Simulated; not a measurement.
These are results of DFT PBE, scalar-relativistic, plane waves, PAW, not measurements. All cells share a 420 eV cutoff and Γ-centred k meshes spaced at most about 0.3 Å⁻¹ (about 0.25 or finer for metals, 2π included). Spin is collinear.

Temperature and zero-point effects are left out.

Compare these two cells of CaCrC4N4, each relaxed at this level.

1. (parallel moments up to 2.7 μB)

Space group P-43m (No. 215). a = 6.434 Å, b = 6.434 Å, c = 6.434 Å, α = 90.00°, β = 90.00°, γ = 90.00°
```tsv
atom	site	symmetry	x	y	z
Ca	1b	-43m	0.5000	0.5000	0.5000
Cr	1a	-43m	0.0000	0.0000	0.0000
C	4e	.3m	0.1839	0.1839	0.1839
N	4e	.3m	0.2891	0.2891	0.2891
```

2. (parallel moments up to 2.8 μB)

Space group P-43m (No. 215). a = 6.549 Å, b = 6.549 Å, c = 6.549 Å, α = 90.00°, β = 90.00°, γ = 90.00°
```tsv
atom	site	symmetry	x	y	z
Ca	1a	-43m	0.0000	0.0000	0.0000
Cr	1b	-43m	0.5000	0.5000	0.5000
C	4e	.3m	0.2205	0.2205	0.2205
N	4e	.3m	0.3239	0.3239	0.3239
```

Problem. Which placement of the atoms is lower in energy, and by how much?

Solution. Cell 1 is lower, by 103 meV/atom. The two share one framework of sites and differ in which element sits where. Cell 1 has space group P-43m (No. 215), 26.6 Å³/atom and no gap on its mesh; cell 2 has space group P-43m (No. 215), 28.1 Å³/atom and no gap. The shortest distance is 1.17 Å (C–N) in cell 1 and 1.17 Å (C–N) in cell 2. The denser one is the lower, and pressure would at first widen the difference. Even the lower one lies +0.09 eV/atom against the reference forms of the elements (uncorrected), a margin that errors in the energy of the gaseous reference can exceed. In cell 1, Ca has 4 N at 2.35 Å; Cr is surrounded by 4 C at 2.05 Å; C is surrounded by 1 N at 1.17 Å and 1 Cr at 2.05 Å; around N lie 1 C at 1.17 Å and 1 Ca at 2.35 Å. In cell 2, around Ca lie 4 C at 2.50 Å; Cr has 4 N at 2.00 Å; around C lie 1 N at 1.17 Å and 1 Ca at 2.50 Å; N has 1 C at 1.17 Å and 1 Cr at 2.00 Å. Both come from invented guesses. Shaken at random and relaxed again, cell 1 falls into a cell with space group Cmm2 (No. 35), 115 meV/atom lower and the lowest form computed, so it is a saddle point or a shallow minimum.

In such compounds of Cr a zero gap at this level may well be an artefact, since no Hubbard U is applied. The magnetic state reached may not be the lowest. Cells without such a test can be saddle points.
